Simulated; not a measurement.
# ThP: the cost of one run

Program: an electronic-structure code. Level of theory: DFT r²SCAN, scalar-relativistic, plane waves, PAW. These are calculated values, not measurements.

1 further run of the same task is left out (it didn't finish).

## 1. The starting structure

The structure is hexagonal, space group P-6m2 (No. 187). The conventional cell has a = 3.966 Å, b = 3.966 Å, c = 3.756 Å, α = 90.00°, β = 90.00°, γ = 120.00°. Th (site symmetry -6m2) is surrounded by 6 P at 2.96 Å. Around P (site symmetry -6m2) lie 6 Th at 2.96 Å.

As a file:

```
Th P
1.0
     3.96574    0.00000    0.00000
    -1.98287    3.43443    0.00000
     0.00000    0.00000    3.75615
Th P
1 1
Direct
  0.00000 0.00000 0.00000
  0.66667 0.33333 0.50000
```

This cell comes from an earlier session at r²SCAN: 25.580 Å³/atom at 0.03 GPa, on a 10×10×10 mesh.

The changes: atom 2 (P) moved 0.12 Å along x; strain e1 = -0.01, atoms carried along; all atoms moved at random (σ = 0.1 Å), cell strained at random (1 %).

## 2. Atom 2 (P) moved 0.12 Å along x

Contents of input.yaml:

```yaml
crystal:
  lattice:
    - [3.9657426356, 0.0, 0.0]
    - [-1.9828713178, 3.4344338673, 0.0]
    - [0.0, 0.0, 3.7561465523]
  atoms:
    - { symbol: Th, position: [0.0, 0.0, 0.0] }
    - { symbol: P, position: [0.6969258163, 0.3333333333, 0.5] }
basis:
  ecutwfc: 500
  ecutrho_ratio: 4
kpoints:
  mp_grid: { grid: [10, 10, 10] }
hamiltonian:
  xc: r2scan
scf:
  occupations: { method: gaussian, width: 0.05 }
output:
  forces: true
  stress: true
  eigenvalues: true
  write_density: true
  write_potential: true
  elf: true
  volumetric_format: npy
```

Launch:

```sh
$ dft run input.yaml --threads 2 --pin off --max-ram 3072MiB --backend cpu --events-out ev --progress --plain --runs-dir out
```

What time and memory should one allow on 2 threads of Arm Neoverse V1, shared host?

About 40 s, with a peak of 0.71 GiB.
